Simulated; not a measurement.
Level of theory: DFT PBE, scalar-relativistic, plane waves, PAW. Settings: cutoff 420 eV, Γ-centred meshes spaced at most about 0.3 Å⁻¹, and about 0.25 Å⁻¹ or finer for metals (2π included), Gaussian smearing. Spin is collinear in cells that carry moments; the others ran without spin or lost their moments.

All energies are static (0 K, no zero-point motion).

Two relaxed structures of Sc2TaO2:

A. (no moments)

```xyz
5
Lattice="-2.0949 2.0949 4.9202 2.0949 -2.0949 4.9202 2.0949 2.0949 -4.9202" Properties=species:S:1:pos:R:3 pbc="T T T"
Sc    0.0000    2.0949    2.4601
Sc    2.0949    0.0000    2.4601
Ta    0.0000    0.0000    0.0000
O     0.0000    0.0000    2.0473
O     0.0000    0.0000    7.7932
```

B. (parallel moments up to 0.4 μB)

```xyz
5
Lattice="-1.7367 1.7367 7.0125 1.7367 -1.7367 7.0125 1.7367 1.7367 -7.0125" Properties=species:S:1:pos:R:3 pbc="T T T"
Sc    0.0000    0.0000    4.5774
Sc    0.0000    0.0000    9.4477
Ta    0.0000    0.0000    0.0000
O     1.7367    0.0000    3.5063
O     0.0000    1.7367    3.5063
```

Task: Which would you expect to be lower, and how large is the difference?

Result: B is lower, by 84 meV/atom. A has space group I4/mmm (No. 139), 17.3 Å³/atom and no gap on its mesh; B has space group I4/mmm (No. 139), 16.9 Å³/atom and no gap. Counting O atoms around Sc and Ta (those within 1.25 times the shortest such distance or 1.15 times the sum of covalent radii, 1.27 where that leaves under three; the shortest distance is added where it exceeds 1.18 times the sum of covalent radii), A has Sc 4, Ta 2 and B has Sc 4, Ta 8 from 3.9 Å. Their magnetic states differ too, which can make part of the margin. Both come from invented guesses.

Spin–orbit coupling, which can matter for Ta, is left out. In I4/mmm at 17.3 Å³/atom an odd number of electrons in the primitive cell allows no gap without spin; a larger cell or a magnetic state could open one. A magnetic state wasn't ruled out in cells without spin, among them I4/mmm at 17.3 Å³/atom. The magnetic state reached may not be the lowest. Cells relaxed within their symmetry can be saddle points. Some structure types and database cells were kept out of the candidates from the start, so a known form may be missing.
